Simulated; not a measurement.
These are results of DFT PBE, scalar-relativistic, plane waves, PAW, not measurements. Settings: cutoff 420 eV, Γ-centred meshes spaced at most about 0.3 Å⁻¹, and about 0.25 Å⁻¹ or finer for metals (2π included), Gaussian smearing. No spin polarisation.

Temperature and zero-point effects are left out.

Two forms of Ti₂Cl were relaxed alike.

A.

```
Ti Cl
1.0
     3.10745    0.00000    0.00000
    -1.55373    2.69113    0.00000
     0.00000    0.00000   14.36313
Ti Cl
4 2
Direct
  0.00000 0.00000 0.76489
  0.00000 0.00000 0.23511
  0.33333 0.66667 0.08210
  0.66667 0.33333 0.91790
  0.33333 0.66667 0.64913
  0.66667 0.33333 0.35087
```

B.

```
Ti Cl
1.0
     1.56273    0.90224   14.19697
    -1.56273    0.90224   14.19697
     0.00000   -1.80449   14.19697
Ti Cl
4 2
Cartesian
  0.0000 0.0000 25.0942
  0.0000 0.0000 13.0717
  0.0000 0.0000 17.4967
  0.0000 0.0000 29.5192
  0.0000 0.0000 37.6353
  0.0000 0.0000 4.9556
```

**Question.** Which is lower in energy, and by how much?

**Answer.** B is lower, by 26 meV/atom. A has space group P-3m1 (No. 164), 20.0 Å³/atom and no gap on its mesh; B has space group R-3m (No. 166), 20.0 Å³/atom and no gap. Counting Cl atoms around Ti (those within 1.25 times the shortest such distance or 1.15 times the sum of covalent radii, 1.27 where that leaves under three; a plus sign parts nearer from farther groups; the shortest distance is added where it exceeds 1.18 times the sum of covalent radii; a slash parts the counts of unlike sites), A has Ti 3/3+3 from 4.3 Å and B has Ti 3/3+3 from 4.2 Å. In A, Ti on its first site has 3 Cl at 2.45 Å, 3 Ti at 2.84 Å and 6 Ti at 3.11 Å; around Ti on its second site lie 12 Ti at 2.84–3.11 Å; around Cl lie 3 Ti at 2.45 Å and 6 Cl at 3.11 Å. In B, Ti on its first site has 3 Cl at 2.45 Å, 3 Ti at 2.83 Å and 6 Ti at 3.13 Å; Ti on its second site is surrounded by 6 Ti at 2.83–2.88 Å and 6 Ti at 3.13 Å; Cl is surrounded by 3 Ti at 2.45 Å. Both come from invented guesses.

For metals, differences of a few meV/atom aren't resolved. Cells relaxed within their symmetry can be saddle points.
